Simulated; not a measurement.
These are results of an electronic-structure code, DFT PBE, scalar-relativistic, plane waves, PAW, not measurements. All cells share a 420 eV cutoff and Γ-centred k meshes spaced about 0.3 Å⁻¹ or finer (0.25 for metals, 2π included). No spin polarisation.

This relaxed Si₇N cell comes from a structure search over trial cells.

Space group R-3m:H (No. 166). a = 7.197 Å, b = 7.197 Å, c = 19.440 Å, α = 90.00°, β = 90.00°, γ = 120.00°
```csv
atom,site,symmetry,x,y,z
Si,6c,3m,0.6667,0.3333,0.7727
Si,18h,.m,0.4977,0.5023,0.9393
Si,18h,.m,0.1870,0.3739,0.7740
N,6c,3m,0.3333,0.6667,0.7616
```

Task: Is it a true minimum?

Result: As far as tested, yes. The phonons at Γ show no imaginary mode. (Phonon run: 6×6×6 k mesh, Gaussian smearing of 0.10 eV.) After random moves of the atoms it relaxes back. Other q points weren't tested. The optical modes at Γ run from 91 to 650 cm⁻¹. Si on a site of symmetry 3m has 4 Si at 2.28–2.36 Å; Si on a site of symmetry m is surrounded by 4 Si at 2.28–2.38 Å; around Si on a second site of symmetry m lie 1 N at 1.84 Å and 3 Si at 2.36–2.38 Å; around N lie 3 Si at 1.84 Å.

Phonons of metals hang on the k mesh and the smearing.

Wall-clock times, where recorded: PBE cell relaxation (16 atoms), 47 s on one thread; PBE phonon run, 3.6 min on 3 threads. They ran on AMD EPYC 9R45 (Zen 5). This isn't a like-for-like benchmark. The hosts were shared with other jobs. The program was a development build.
